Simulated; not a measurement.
HfGe: convergence with k mesh

Input of the first run (k mesh 3 × 3 × 2); the others differ in this setting and in those tied to it:

File input.yaml:

```yaml
crystal:
  lattice:
    - [3.219666, 0.0, 0.0]
    - [0.0, 3.219666, 0.0]
    - [0.0, 0.0, 4.1084277]
  atoms:
    - { symbol: Hf, position: [0.502333, 0.506283, 0.015564] }
    - { symbol: Ge, position: [0.011324, 0.011575, 0.006272] }
hamiltonian:
  xc: pbe
  pseudopotentials: { kind: paw }
kpoints:
  mp_grid: { grid: [3, 3, 2] }
scf:
  occupations: { method: gaussian, width: 0.05 }
output:
  forces: true
  stress: true
  eigenvalues: true
```

Potentials or basis: built-in PAW.

Command:

```console
$ dft run input.yaml --threads 2 --pin off --max-ram 5632MiB --backend cpu --events-out ev --progress --plain --runs-dir out
```

The cell isn't the ideal one: atoms moved at random, drawn with an rms of 0.05 Å.

The cell was built by a generator and needn't be a form met in nature.

Hardware: 2 threads of Arm Neoverse V1, with other jobs on the host.

```
      k mesh  energy less the tightest run, at zero smearing (meV/atom)  pressure (GPa)  largest force (eV/Å)  SCF cycles  CPU time (s)  peak memory (GiB)
   3 × 3 × 2                                                      -7.90           61.99                 1.516          10           1.8                0.3
   3 × 3 × 3                                                     -88.03           61.08                 1.492           8             2                0.3
   4 × 4 × 3                                                       8.77           60.86                 1.490           9           3.4               0.32
   5 × 5 × 4                                                      -5.44           60.66                 1.370           8           5.7               0.36
   6 × 6 × 5                                                     -19.53           60.56                 1.416           7           9.2               0.39
   7 × 7 × 6                                                      -6.00           61.52                 1.449           9            16               0.44
   9 × 9 × 7                                                       9.42           61.13                 1.433           9            31               0.55
 11 × 11 × 9                                                       1.90           61.29                 1.446           8            58               0.75
14 × 14 × 11                                                       0.00           60.91                 1.426           8           130                1.2
```

Not settled before the last step: the energy (to 1 meV/atom), the pressure (to 0.1 GPa), the largest force (to 0.005 eV/Å). Meshes of other sizes hit other points, so gaps and Fermi surfaces needn't settle smoothly. The tightest run that finished is the yardstick and may itself not be fully converged.

Spin-orbit coupling is left out, which matters for the levels of Hf.
